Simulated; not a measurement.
**Polymorphs of Al2BAs2**

All numbers below come from DFT PBE, scalar-relativistic, plane waves, PAW. Settings: cutoff 420 eV, Γ-centred meshes spaced at most about 0.3 Å⁻¹, and about 0.25 Å⁻¹ or finer for metals (2π included), Gaussian smearing. No spin polarisation.

Energies over the elements count from the elements' standard structures at the same level, with no fitted energy shifts.

All energies are static (0 K, no zero-point motion). Larger cells and other orderings weren't all tried, so the list isn't exhaustive. For metals, differences of a few meV/atom aren't resolved. No dispersion correction is applied, so the spacing and binding between layers, chains or molecules are poorly described (P-3m1, P-6m2, I4/mmm at 19.4 Å³/atom), and this can change margins and order among such cells. In P-3m1, P4mm, P-6m2, I4/mmm at 18.5 Å³/atom, P4/mmm and others an odd number of electrons in the primitive cell allows no gap without spin; a larger cell or a magnetic state could open one. The reference form of As is held partly by dispersion forces, which this level lacks.

Invented guesses were relaxed alike, and ends that match in structure were merged. ΔE counts from the first row. Coordination counts As or B atoms around Al (for each partner element, those within 1.25 times its shortest distance or 1.15 times the sum of covalent radii, where it is the nearest in units of that sum or under 1.3; a plus sign parts groups by distance over the sum of covalent radii). The ends were matched against large subsets of the Crystallography Open Database and the Materials Project, so a missing match doesn't prove that a structure is unreported.

| # | reached from | type and space group | atoms | Å³/atom | coordination | ΔE (meV/atom) | gap on mesh (eV) | in databases |
| --- | --- | --- | --- | --- | --- | --- | --- | --- |
| 1 | Nb2CS2 type (P-3m1) | P-3m1 (No. 164) | 5 | 17.3 | Al 6 | 0 | 0.00 | no match |
| 2 | random cell | P4mm (No. 99) | 5 | 17.6 | Al 3+1 | 146 | 0.00 | no match |
| 3 | Sr2ZnAs2 type (P-6m2) | P-6m2 (No. 187) | 5 | 17.5 | Al 3+3 | 148 | 0.00 | no match |
| 4 | random cell | I4/mmm (No. 139) | 5 | 18.5 | Al 5 | 414 | 0.00 | no match |
| 5 | random cell | P4/mmm (No. 123) | 5 | 18.1 | Al 2 | 420 | 0.00 | no match |
| 6 | LaNi2As2 type (I4/mmm) | ThCr2Si2, I4/mmm (No. 139) | 5 | 19.4 | Al 4 | 545 | 0.00 | no match |
| 7 | CaZn2Ge2 type (I4/mmm) | ThCr2Si2, I4/mmm (No. 139) | 5 | 19.9 | Al 4 | 692 | 0.00 | no match |

The lowest: Space group P-3m1 (No. 164), trigonal, a = 3.012 Å, c = 10.981 Å. Al has 3 B at 2.21 Å and 3 As at 2.75 Å; B has 6 Al at 2.21 Å; As is surrounded by 3 Al at 2.75 Å and 6 As at 3.01 Å. Its energy over the elements is +0.24 eV/atom. The separate elements lie lower, so it is unstable against them. An observed structure of this formula, if there is one, may be missing.

```cif
data_structure
_symmetry_space_group_name_H-M 'P-3m1'
_symmetry_Int_Tables_number 164
_cell_length_a 3.0121
_cell_length_b 3.0121
_cell_length_c 10.9809
_cell_angle_alpha 90.000
_cell_angle_beta 90.000
_cell_angle_gamma 120.000
_cell_volume 86.28
loop_
_atom_site_label
_atom_site_type_symbol
_atom_site_symmetry_multiplicity
_atom_site_Wyckoff_symbol
_atom_site_fract_x
_atom_site_fract_y
_atom_site_fract_z
_atom_site_occupancy
Al1 Al 2 d 0.33333 0.66667 0.12433 1
B1 B 1 a 0.00000 0.00000 0.00000 1
As1 As 2 d 0.33333 0.66667 0.68202 1
```

The second: Space group P4mm (No. 99), tetragonal, a = 3.976 Å, c = 5.571 Å. Al is surrounded by 2 B at 2.13 Å, 1 As at 2.57 Å, 4 Al at 2.81 Å and 1 As at 3.00 Å; B is surrounded by 4 Al at 2.13 Å and 4 As at 2.99 Å; As is surrounded by 1 Al at 2.57 Å, 4 As at 2.81 Å, 2 B at 2.99 Å and 1 Al at 3.00 Å. Counting As or B atoms around Al, the first has Al 6 and the second has Al 3+1. Cells relaxed within their symmetry can be saddle points. Some candidate types were left out of the draw beforehand, so a known form may be missing.
